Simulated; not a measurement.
## KAlH4 — K-41 NMR of the central transition

Cell: a computed structure from the Materials Project (it need not be an observed phase), ions relaxed with PBE at fixed cell.

Space group Pnma (No. 62); a = 8.7681, b = 5.7201, c = 7.2713 Å.

```csv
site,Wyckoff,site symmetry,x,y,z
K,4c,.m.,0.8242,0.7500,0.8352
Al,4c,.m.,0.5703,0.2500,0.8206
H9,8d,1,0.9201,0.9799,0.1876
H17,4c,.m.,0.7178,0.2500,0.9570
H21,4c,.m.,0.0900,0.7500,0.4333
```

One atom of each set is listed.

All values are calculated (DFT, LDA, plane waves and PAW, scalar-relativistic, 420 eV cutoff, Γ-centred 3×5×4 k-points, Fermi–Dirac smearing 0.02 eV), not measured.

K-41 has I = 3/2 and Q = 73.40 mb (Pyykkö 2018); at 9.4 T its Larmor frequency is ν₀ = 10.3 MHz. Only the quadrupole interaction is simulated: positions count from each site's isotropic chemical shift, and J coupling is left out, as are shift anisotropy and dipolar coupling, which fast spinning averages.

Simulated pattern of one K site (fast magic-angle spinning, Gaussian broadening 0.2 kHz):

```
offset (kHz)  height
      -6.284       0
      -6.074       1
      -5.863       7
      -5.652       8
      -5.442       9
      -5.231       9
      -5.021      16
      -4.810      24
      -4.599      25
      -4.389      27
      -4.178      29
      -3.967      31
      -3.757      35
      -3.546      40
      -3.336      69
      -3.125     100
      -2.914      77
      -2.704      71
      -2.493      71
      -2.282      81
      -2.072      89
      -1.861      69
      -1.651      58
      -1.440      51
      -1.229      47
      -1.019      43
      -0.808      40
      -0.597      38
      -0.387      36
      -0.176      25
       0.034       3
       0.245       0
```

**Question.** Which |C_Q| and η does the pattern imply?

**Answer.** The pattern spans 5.86 kHz before broadening and its centre of gravity is at -2.53 kHz, which fixes P_Q; the places of the horns and steps fix η. That gives P_Q = 1.02 MHz, |C_Q| = 0.960 MHz and η = 0.62. The sign of C_Q can't be read from the pattern.

The run behind this (24 atoms in its input) took 3.6 s (wall time) on 4 threads of Intel Xeon 6975P-C (Granite Rapids), with a peak memory of 0.96 GiB. Launch command: `dft run input.yaml --threads 4 --pin off --max-ram 8192MiB --backend cpu --events-out ev --progress --plain --runs-dir out`. The host was shared, so the time is rough. The program was a development build.
